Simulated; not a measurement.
LaAs: strain and displacement

```yaml
crystal:
  lattice:
    - [0.00000, 3.40305, 3.40305]
    - [3.40305, 0.00000, 3.40305]
    - [3.40305, 3.40305, 0.00000]
  atoms:
    - { symbol: La, position: [0.00000, 0.00000, 0.00000] }
    - { symbol: As, position: [0.25000, 0.25000, 0.25000] }
```

Atom numbers follow the list: La1, As2.

The cell was built from the zincblende type and relaxed in the same program, and has space group F-43m; it needn't be a known or the stable phase.

No spin–orbit coupling, which matters for the heavy atoms here.

All numbers below come from DFT, PBE, all-electron LAPW, scalar-relativistic.

Settings: a Γ-centred 10×10×10 k mesh, Fermi–Dirac smearing of 0.03 eV, basis error target 0.5 meV/atom, no spin polarisation.

The unchanged cell is at 0.05 GPa, so energy changes include a term −P ΔV where the volume moves.

x, y and z are the Cartesian axes of the cell as listed; fractional coordinates follow a strain, and an engineering shear is twice the off-diagonal strain component.

Problem. With this change (x and y strained by +2 %, z held), what becomes of the energy and stress and gap?

Solution. Energy change +8 meV/atom; stress change (xx, yy, zz, yz, xz, xy) -1.58, -1.58, -1.48, 0.00, 0.00, 0.00 GPa, compression positive; gap on the k mesh 1.45 → 1.43 eV.

With equal xy, yz and zx engineering shear strains of -1.5 %: energy change +2 meV/atom; stress change (xx, yy, zz, yz, xz, xy) 0.03, 0.03, 0.03, 0.43, 0.43, 0.43 GPa, compression positive; change of the force on As2 (0.107, 0.107, 0.107) eV/Å; gap on the k mesh 1.45 → 1.45 eV.

Problem. With this change (atom 1 (La) moved by (0.0000, 0.0000, 0.2000) Å), what becomes of the energy and stress and forces and gap?

Solution. Energy change +46 meV/atom; stress change (xx, yy, zz, yz, xz, xy) 0.75, 0.75, 0.01, 0.00, 0.00, 2.81 GPa, compression positive; change of the force on La1 (0.000, 0.000, -0.919) eV/Å; gap on the k mesh 1.45 → 1.34 eV.

Problem. What force constant does this one finite step give for La1 along its displacement (all its periodic images move with it)?

Solution. k = −ΔF·u/|u|² = 4.60 eV/Å², so the force pulls the atom back.

Cost: 4 timed runs behind this (inputs of 2 atoms) needed 33 to 59 s of wall time each, on one thread of AMD EPYC 9B14 (Zen 4) or Arm Neoverse V2. Launch command: `dft run input.yaml --threads 1 --pin off --max-ram 2048MiB --backend cpu --events-out ev --progress --plain --runs-dir out`. The hosts were shared, and the program was a development build.
